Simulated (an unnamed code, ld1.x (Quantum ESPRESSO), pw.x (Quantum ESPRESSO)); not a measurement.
Equation-of-state test of one ultrasoft potential (Ti (Z = 22))

* Element: Ti
* Generator: ld1.x (Quantum ESPRESSO) 7.5
* Type: ultrasoft
* Functional: PBE
* Relativity: scalar-relativistic
* Frozen core: [Ne]
* Valence charge: 12
* Reference configuration: 3s2 3p6 3d2 4s1 4p1
* Partial waves: 3s (bound): rcut 1.35, rcutus 1.70 bohr; 4s (bound): rcut 1.35, rcutus 1.70 bohr; 3p (bound): rcut 1.70, rcutus 2.20 bohr; 4p (bound): rcut 1.70, rcutus 2.20 bohr; 3d (bound): rcut 2.05, rcutus 2.45 bohr; 3d channel at 2.25 Ry: rcut 2.05, rcutus 2.45 bohr
* Local potential: all-electron potential smoothed inside 1.70 bohr (lloc = -1)
* Core correction: Bessel-smoothed model core inside 0.95 bohr
* Augmentation charge: PSQ, radius 1.35 bohr

Atomic tests: configuration tests: test run stopped at test 6 of 7 (negative rho), 1 before it not solved; lowest eigenvalue of the overlap operator: -0.59 (p channel); it is negative, so in a basis up to 400 Ry S is not positive definite; density cutoff estimated by the generator: 270 Ry.

Crystal test: fcc Ti in pw.x 7.5, no spin, 14³ k-points, Fermi–Dirac smearing 0.01 Ry, cutoffs 45/440 Ry. The lattice is a test structure that the element need not adopt, and mesh and smearing are coarse.

pw.x input:

```
&control
  calculation='scf', prefix='x', pseudo_dir='./', outdir='./tmp', tstress=.true., disk_io='none'
/
&system
  ibrav=0, nat=1, ntyp=1, ecutwfc=45, ecutrho=440, nbnd=14,
  occupations='smearing', smearing='fd', degauss=0.01
/
&electrons
  conv_thr=1e-09, mixing_beta=0.4, electron_maxstep=70
/
ATOMIC_SPECIES
Ti 1.0 Ti.UPF
CELL_PARAMETERS angstrom
  0.00000000 2.05993590 2.05993590
  2.05993590 0.00000000 2.05993590
  2.05993590 2.05993590 0.00000000
ATOMIC_POSITIONS crystal
Ti 0.0000 0.0000 0.0000
K_POINTS automatic
14 14 14 0 0 0
```

```bash
pw.x < Ti.scf.in > Ti.scf.out
```

Q: How does the run end?

A: Failed (cdiaghg: S matrix not positive definite). The atomic test gives a lowest overlap eigenvalue of -0.59 in the p channel. The ghost test of this file was not conclusive. Its overlap operator is not positive definite. Atomic configuration tests: test run stopped at test 6 of 7 (negative rho), 1 before it not solved. The logarithmic derivative shows an extra or strongly shifted pseudo pole above the reference energy (p near 1.24 Ry). The log shows:

```
Message from routine setup:
     using ibrav=0 with symmetry is DISCOURAGED, use correct ibrav instead
     lattice parameter (alat)  =       5.5051  a.u.
     unit-cell volume          =     117.9744 (a.u.)^3
     number of electrons       =        12.00
     number of Kohn-Sham states=           14
     kinetic-energy cutoff     =      45.0000  Ry
     charge density cutoff     =     440.0000  Ry
     scf convergence threshold =      1.0E-09
     Exchange-correlation= PBE
     number of k points=   104  Fermi-Dirac smearing, width (Ry)=  0.0100
     iteration #  1     ecut=    45.00 Ry     beta= 0.40
     Error in routine cdiaghg (54):
     S matrix not positive definite
```
